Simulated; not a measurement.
**Au (fcc type): a single-point run**

Wanted: a converged single-point run for Au (fcc type), and a check of what comes out.

Method: DFT, PBEsol, PAW with the program's default frozen-core files, scalar-relativistic.

## (1) Starting point

Symmetry: Fm-3m, No. 225, cubic system. The conventional cell has a = 3.942 Å, b = 3.942 Å, c = 3.942 Å, α = 90.00°, β = 90.00°, γ = 90.00°. Around Au (site symmetry m-3m) lie 12 Au at 2.79 Å.

Coordinates:

```cif
data_structure
_symmetry_space_group_name_H-M 'Fm-3m'
_symmetry_Int_Tables_number 225
_cell_length_a 3.9424
_cell_length_b 3.9424
_cell_length_c 3.9424
_cell_angle_alpha 90.000
_cell_angle_beta 90.000
_cell_angle_gamma 90.000
_cell_volume 61.27
loop_
_atom_site_label
_atom_site_type_symbol
_atom_site_symmetry_multiplicity
_atom_site_Wyckoff_symbol
_atom_site_fract_x
_atom_site_fract_y
_atom_site_fract_z
_atom_site_occupancy
Au1 Au 4 a 0.00000 0.00000 0.00000 1
```

## (2) The calculation

The input, input.yaml:

```yaml
crystal:
  lattice:
    - [0.0, 1.9711777732, 1.9711777732]
    - [1.9711777732, 0.0, 1.9711777732]
    - [1.9711777732, 1.9711777732, 0.0]
  atoms:
    - { symbol: Au, position: [0.0, 0.0, 0.0] }
kpoints:
  mp_grid: { grid: [16, 16, 16] }
scf:
  occupations: { method: fermi_dirac, width: 0.05 }
  convergence: { dr2_threshold: 1.0e-14 }
  max_iter: 50
hamiltonian:
  xc: pbesol
  pseudopotentials: { kind: paw }
output:
  forces: true
  stress: true
  eigenvalues: true
  populations: true
```

Run with:

```sh
$ dft run input.yaml --threads 1 --pin off --max-ram 2048MiB --backend cpu --events-out ev --progress --plain --runs-dir out
```

Q: Will this input give a usable result? If not, why, and what should change?

This run ends as converged. It gives a pressure of 25 GPa, which is large; a structure far from rest gives such values too, whatever the setting.

In the input, scf.convergence.dr2_threshold is 1.0e-14. The risk: threshold needlessly tight. Once met, so tight a threshold does no harm; it costs cycles.

The test: delete scf.convergence.dr2_threshold (the default then holds).

Cost: of two timed runs behind this, the shorter took 1.9 s of wall time and the longer 2.6 s, on one thread of Arm Neoverse V2. The hosts were shared, so the times are rough. The program was a development build.
